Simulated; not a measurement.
## As₂O₃: pressure and energy above lowest point as volume per atom varies

All results are calculated (development build). Equation of state of a cubic crystal from periodic Kohn-Sham density functional theory without spin; pressure corrected for the finite basis.

Cell of the first row (space group Pn-3m, No. 224):
```
CELL_PARAMETERS angstrom
5.00500 0.00000 0.00000
0.00000 5.00500 0.00000
0.00000 0.00000 5.00500
ATOMIC_POSITIONS crystal
As 0.25000 0.25000 0.25000
As 0.75000 0.75000 0.25000
As 0.75000 0.25000 0.75000
As 0.25000 0.75000 0.75000
O 0.50000 0.00000 0.00000
O 0.00000 0.50000 0.00000
O 0.00000 0.00000 0.50000
O 0.50000 0.50000 0.00000
O 0.50000 0.00000 0.50000
O 0.00000 0.50000 0.50000
```

Settings of every row: formula As2O3; structure type cubic X2O3; functional PBE; spin treatment none; k mesh 11x11x11; occupation method fermi-dirac; occupation width 0.061225619 eV; wave cutoff 700 eV; datasets hard PAW; density cutoff ratio 4.

Limits: a cubic model structure, not a phase known at ambient conditions; modest k-mesh, values are not fully converged in k.

| row | volume per atom (Å³) | pressure (GPa) | energy above lowest point (meV/atom) |
| --- | --- | --- | --- |
| 1 | 12.538 | 5.531 | 8.65 |
| 2 | 12.799 | ? | ? |
| 3 | 13.06 | -0.039 | 0 |
| 4 | 13.321 | -2.43 | 2.05 |
| 5 | 13.582 | -4.59 | 7.8 |
| 6 | 13.844 | -6.538 | 16.9 |

Question: what pressure and energy above lowest point should row 2 give?

Worked fit of pressure. Take u = (V_r/V)^(2/3) − 1 with V_r = 13.321 Å³ an atom, which is twice the finite (Eulerian) strain; such expansions in the strain, on which the Birch-Murnaghan equation of state is built, carry the rest volume and the bulk modulus. The shown rows have u = 0.04121, 0.01328, 0, -0.01285, -0.02535. Least squares give pressure = −2.4311 + 173.908 × u + 468.36 × u² GPa; a straight line predicts inner rows, each left out in turn, worse (root mean square 0.25 against 0.0017 GPa). The rows lie off it by 0.000, 0.000, 0.001, -0.002, 0.001. The pressure vanishes at u = 0.0135, or V = 13.06 Å³ an atom, and there the bulk modulus at fixed shape and fractions is B = −V dP/dV = (2/3)(1 + u) dP/du = 126 GPa. The withheld row has u = 0.02701, so the fit gives −2.4311 + 173.908 × (0.02701) + 468.36 × (0.02701)² = 2.608 GPa.

The calculation gave 2.605 GPa. The fit lies 0.003 GPa (0.025 % of the column's range) above it; its largest miss of a shown row is 0.002 GPa.

Worked fit of energy above lowest point. Take u = (V_r/V)^(2/3) − 1 with V_r = 13.321 Å³ an atom, which is twice the finite (Eulerian) strain; such expansions in the strain, on which the Birch-Murnaghan equation of state is built, carry the rest volume and the bulk modulus. The shown rows have u = 0.04121, 0.01328, 0, -0.01285, -0.02535. Least squares give energy above lowest point = 2.048 − 302.04 × u + 11214.7 × u² meV/atom; a straight line predicts inner rows, each left out in turn, worse (root mean square 6 against 0.023 meV/atom). The rows lie off it by 0.00, -0.01, 0.00, 0.02, -0.01. Its lowest point lies at u = 0.0135, or V = 13.06 Å³ an atom, and the curvature there gives the bulk modulus at fixed shape and fractions, B = (4/9)(1 + u)² E″(u)/V = 126 GPa. The withheld row has u = 0.02701, so the fit gives 2.048 − 302.04 × (0.02701) + 11214.7 × (0.02701)² = 2.07 meV/atom.

The calculation gave 2.05 meV/atom. The fit lies 0.02 meV/atom (0.12 % of the column's range) above it; its largest miss of a shown row is 0.02 meV/atom.
